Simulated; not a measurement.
An input (plane waves, PAW) for TiAs in the zincblende structure that has something wrong with it:

```yaml
crystal:
  lattice:
    - [0.0, 2.8807752709, 2.8807752709]
    - [2.8807752709, 0.0, 2.8807752709]
    - [2.8807752709, 2.8807752709, 0.0]
  atoms:
    - { symbol: Ti, position: [0.0, 0.0, 0.0], spin: 2.0 }
    - { symbol: As, position: [0.25, 0.25, 0.25] }
basis:
  ecutwfc: 420
  ecutrho_ratio: 4
kpoints:
  mp_grid: { grid: [12, 12, 12] }
hamiltonian:
  xc: pbe
scf:
  occupations: { method: gaussian, width: 0.05 }
  max_iter: 75
output:
  forces: true
  stress: true
```

Launched as:
```sh
dft run input.yaml --threads 2 --pin off --max-ram 2662MiB --backend cpu --events-out ev --progress --plain --runs-dir out
```

Q: What is wrong with it?

A: A moment without spin polarisation. Against the sound input: crystal.atoms[0].spin: 2.0 (the cap on iterations is only a precaution).

What the program printed:

```
Error: inconsistent input (magnetization.spin_polarized): false but per-atom `spin:`, `per_species`, `initial_magnetization`, `magnetic_field`, or `spin_locking` is set
```

The input was refused before any iteration. Cost: 0.02 s on 2 threads of Arm Neoverse V2, with other jobs on the host, peak memory 0.03 GiB. The run before the change (PBE, 420 eV, 12×12×12 mesh) gave:

| run | P (GPa) | gap on the mesh (eV) | cell moment (μB) | largest force component (eV/Å) |
| --- | --- | --- | --- | --- |
| sound | 0.0 | metal | – | 0.000 |

The start was a prototype's sites filled with these elements, not a measured cell.

Of that run: The cell is a metal with an odd number of electrons, and spin polarisation wasn't tried.
